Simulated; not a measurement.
Relaxed sheet of GdN:

```xyz
2
Lattice="3.3346 0.0000 0.0000 0.0000 3.3346 0.0000 0.0000 0.0000 28.0000" Properties=species:S:1:pos:R:3 pbc="T T F"
Gd    0.0000    0.0000   14.0000
N     1.6673    1.6673   14.0000
```

All numbers below come from DFT PBE+D3(BJ), scalar-relativistic, plane waves, PAW. Settings: cutoff 420 eV, Γ-centred mesh 12×12×1 on the computed 2-atom cell, Gaussian smearing of 0.10 eV; collinear spin with starting moments 7.5 0.0 μB. No periodic images along c.

Atoms relax at each strain; gaps are the least on the k mesh and, where one was run, the band path; stress is positive in compression; a small gap beside an unstrained semimetal counts as not resolved, since a crossing can lie between the k points. Unstrained, the gap is none (metal or semimetal) and the thickness 0.000 Å.

Under biaxial strain:

```json
{"strain (%)": "-4", "ΔE (meV/cell)": "208.3", "σxx (N/m)": "8.11", "σyy (N/m)": "8.11", "gap": "none (metal or semimetal)", "thickness (Å)": "0.000"}
{"strain (%)": "-2", "ΔE (meV/cell)": "49.4", "σxx (N/m)": "3.75", "σyy (N/m)": "3.75", "gap": "none (metal or semimetal)", "thickness (Å)": "0.000"}
{"strain (%)": "+2", "ΔE (meV/cell)": "?", "σxx (N/m)": "?", "σyy (N/m)": "?", "gap": "?", "thickness (Å)": "?"}
{"strain (%)": "+4", "ΔE (meV/cell)": "163.3", "σxx (N/m)": "-5.31", "σyy (N/m)": "-5.31", "gap": "none (metal or semimetal)", "thickness (Å)": "0.000"}
{"strain (%)": "+7", "ΔE (meV/cell)": "457.9", "σxx (N/m)": "-7.93", "σyy (N/m)": "-7.93", "gap": "none (metal or semimetal)", "thickness (Å)": "0.000"}
```

(1) Fill in the missing row.

The state reached may not be the lowest one. Spin-orbit coupling is left out, which matters for the bands of heavy elements. Without a Hubbard U the f levels lie too near the Fermi level, so gaps, band edges and the localisation of f electrons are unreliable. The sheet is a generated trial structure of the square type, which may not exist. Semilocal functionals without U can misjudge the magnetic state of such a slab.

Results:

(1) ΔE (meV/cell): 43.9, σxx (N/m): -2.97, σyy (N/m): -2.97, gap: none (metal or semimetal), thickness (Å): 0.000.

The stresses at ±2 % give slopes of 168 (xx) and 168 N/m (yy), which are C11 + C12 and C22 + C12 of the sheet. The energy agrees: (ΔE₊ + ΔE₋)/(ε²·A) with A = 11.12 Å² is 336 N/m, against their sum of 336 N/m. Compression by 2 % costs more than stretching (49 against 44 meV), the usual anharmonicity of bonds.

Wall times with 2 atoms in the input, where recorded: PBE+D3(BJ) relaxation (5 runs), 22 to 26 s each; PBE+D3(BJ) cell relaxation, 42 s. They ran on 2 threads of Intel Xeon Platinum 8375C (Ice Lake). Launch command: `dft run input.yaml --threads 2 --pin off --max-ram 4096MiB --backend cpu --events-out ev --progress --plain --runs-dir out`. This isn't a like-for-like benchmark. The hosts were shared, so the times are rough. The program was a development build.
